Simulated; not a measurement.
Computed with an electronic-structure code, DFT PBE, scalar-relativistic, plane waves, PAW. All cells share a 420 eV cutoff and Γ-centred k meshes spaced about 0.3 Å⁻¹ or finer (0.25 for metals, 2π included). No spin polarisation.

Structures of Cd₄P, relaxed with PBE:

A. Space group Cmmm (No. 65), orthorhombic, a = 6.565 Å, b = 9.469 Å, c = 3.893 Å. Cd on a site of symmetry 2mm is surrounded by 2 P at 2.69 Å, 1 Cd at 2.85 Å and 4 Cd at 3.17 Å; Cd on a site of symmetry m2m is surrounded by 1 P at 2.68 Å and 6 Cd at 3.17–3.34 Å; P is surrounded by 6 Cd at 2.68–2.69 Å.

B. Space group P-4m2 (No. 115), tetragonal, a = 3.211 Å, c = 10.870 Å. Cd on its first site has 4 P at 2.94 Å, 2 Cd at 2.97 Å, 4 Cd at 3.21 Å and 1 Cd at 3.72 Å; Cd on its second site has 10 Cd at 2.97–3.21 Å; P has 8 Cd at 2.94 Å and 4 P at 3.21 Å.

C. Space group Fd-3m (No. 227), cubic, a = 10.019 Å. Cd has 1 P at 2.53 Å and 3 Cd at 2.96 Å; P is surrounded by 4 Cd at 2.53 Å.

With PBE the energies per atom relative to A are: B +59 meV, C +18 meV.

Problem. What do the differences become with r2SCAN (500 eV) at these PBE geometries?

Solution. The order stays A < C < B.

```tsv
cell	group	coarse PBE screen (meV/atom, to 10)	PBE, fine mesh (meV/atom)	r2SCAN at the PBE cell (meV/atom)	r2SCAN pressure (GPa)	gap PBE (eV)	gap r2SCAN (eV)
A	Cmmm	0	0	0	-1.6	0.00	0.00
B	P-4m2	-60	59	69	-1.7	0.00	0.00
C	Fd-3m	-10	18	18	-1.6	0.00	0.00
```

Energies count from A, gaps are read on the mesh, and pressure is positive in compression.

Even the lowest cell shown lies +0.11 eV/atom against the elements' standard structures at this level. For metals, differences of a few meV/atom aren't resolved. With atoms moved at random, A (by 53 meV/atom) fell into a lower structure. B and C had no clear such test and can be saddle points.

Wall times, where recorded: r2SCAN single point (3 runs, 5 to 10 atoms), 38 to 56 s each on one thread; PBE cell relaxation (3 runs, 5 to 10 atoms), 83 s to 5.3 min each on one thread; PBE phonon run, 3.6 min on 3 threads. They ran on Intel Xeon Platinum 8375C (Ice Lake). Launch command of the longest: `dft run input.yaml --threads 1 --pin off --max-ram 2560MiB --backend cpu --events-out ev --progress --plain --runs-dir out`. The times give a sense of scale, and aren't a controlled comparison. The hosts were shared with other jobs. The program was a development build.
